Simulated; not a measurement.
# HfS2: the cell at several levels of theory

One table from this session's results is given with a row withheld; the runs are named, their logs left out.

The runs shown are made with an electronic-structure code. PAW datasets, plane waves, zero pressure. The cell comes from a prototype generator: it can be a known phase or a hypothetical one. Spin polarisation is off.

## The system as given

In-plane lattice: a = 4.079 Å, b = 4.079 Å, γ = 120.0°; thickness between the outer nuclei 3.32 Å. Around Hf lie 6 S at 2.88 Å; around S lie 3 Hf at 2.88 Å.

As a file:

```
CELL_PARAMETERS angstrom
4.07929 0.00000 0.00000
-2.03964 3.53276 0.00000
0.00000 0.00000 18.00000
ATOMIC_POSITIONS crystal
Hf 0.00000 0.00000 0.50000
S 0.33333 0.66667 0.59209
S 0.66667 0.33333 0.40791
```
Two periodic directions, a and b.

Set-up of the first run:

input.yaml reads:

```yaml
crystal:
  lattice:
    - [4.07928512, 0.0, 0.0]
    - [-2.03964256, 3.5327645432, 0.0]
    - [0.0, 0.0, 18.0]
  atoms:
    - { symbol: Hf, position: [0.0, 0.0, 0.5] }
    - { symbol: S, position: [0.3333333333, 0.6666666667, 0.5920871484] }
    - { symbol: S, position: [0.6666666667, 0.3333333333, 0.4079128516] }
  periodic: [true, true, false]
kpoints:
  mp_grid: { grid: [6, 6, 1] }
hamiltonian:
  xc: pbe
scf:
  occupations: { method: fermi_dirac, width: 0.02 }
relax:
  f_tol: 0.005
  cell: {}
```

Steps of the session up to this table: Relaxing with PBE; Relaxation with r2SCAN; PBEsol: cell and atoms; LDA: cell and atoms; HSE06: cell and atoms.

One of the session's tables, all rows but one given; the rest of the session is left out.

It belongs to the step «The cells side by side». 

```
 level  a (Å)  area (Å²/atom)
   PBE  3.656           3.858
r2SCAN  3.649           3.844
PBEsol  3.597           3.736
   LDA  3.565           3.668
 HSE06      ?               ?
```

Estimate the missing values for HSE06.

The run gave: a (Å): 3.652; area (Å²/atom): 3.850. In the column «a (Å)» it lies between r2SCAN (3.649) and PBE (3.656).

What this shows: The first relaxation changed the area by -19.7 % from the start. The area runs from LDA (least) to PBE (most), a spread of 5.2 %, or 2.6 % in length if all axes shared it alike. The meshes differ: PBE 6×6×1, r2SCAN 12×12×1, PBEsol 12×12×1, LDA 12×12×1, HSE06 6×6×1.

Limits of these values: Warnings in the runs' records: band table not solved further, slab cell height set.
